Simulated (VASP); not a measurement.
Crystal: KSi2.

```xyz
3
Lattice="3.5830 0.0000 0.0000 0.0000 3.5830 0.0000 0.0000 0.0000 4.3918" Properties=species:S:1:pos:R:3 pbc="T T T"
K     1.7915    1.7915    2.1959
Si    0.0000    1.7915    0.0000
Si    1.7915    0.0000    0.0000
```

The cell was built by a generator and needn't be a form met in nature.

- Program: VASP 6.6.1
- Task: relaxation of cell and atoms
- Functional: PBE
- Potentials or basis: VASP PAW PBE potentials, release 64 (K_sv, Si)
- Cutoff: 600 eV
- k mesh: 6 × 6 × 4
- Occupations: gaussian, width 0.1 eV
- Spin: no spin polarisation

At the start: pressure 19.7 GPa; volume 18.79 Å³/atom.

Q: How do energy, volume and symmetry change on relaxing?

A: Over 10 steps the energy falls by 738.9 meV/atom and the volume is 24.98 Å³/atom (+32.9 %); space group P4/mmm (No. 123, to 0.05 Å).

The path:
```
step  energy change (eV)  largest force (eV/Å)  pressure (GPa)  volume (Å³)
   1              0.0000                0.0000           19.72        56.38
   2             -1.9703                0.0000           -1.60        76.53
   3             -2.0050                0.0000           -2.86        79.62
   4             -1.9680                0.0000           -4.67        85.95
   5             -2.0071                0.0000           -3.57        81.72
   6             -2.2132                0.0000           -0.73        76.55
   7             -2.2139                0.0000           -0.55        76.28
   8             -2.2139                0.0000           -0.49        76.17
   9             -2.2166                0.0000           -0.14        75.29
  10             -2.2168                0.0000            0.00        74.93
```

Final structure:
```xyz
3
Lattice="3.5491 0.0000 0.0000 0.0000 3.5491 0.0000 0.0000 0.0000 5.9488" Properties=species:S:1:pos:R:3 pbc="T T T"
K     1.7746    1.7746    2.9744
Si    0.0000    1.7746    0.0000
Si    1.7746    0.0000    0.0000
```

Caveat: the volume moved by over 15 % at a fixed basis, so the end points are rough.

Cost: the PBE cell relaxation behind this (3 atoms in its input) took 1.8 min on one MPI rank of AMD EPYC 9R45 (Zen 5). Command: `mpirun -np 1 vasp_std > vasp.out`. The host was shared with other jobs.
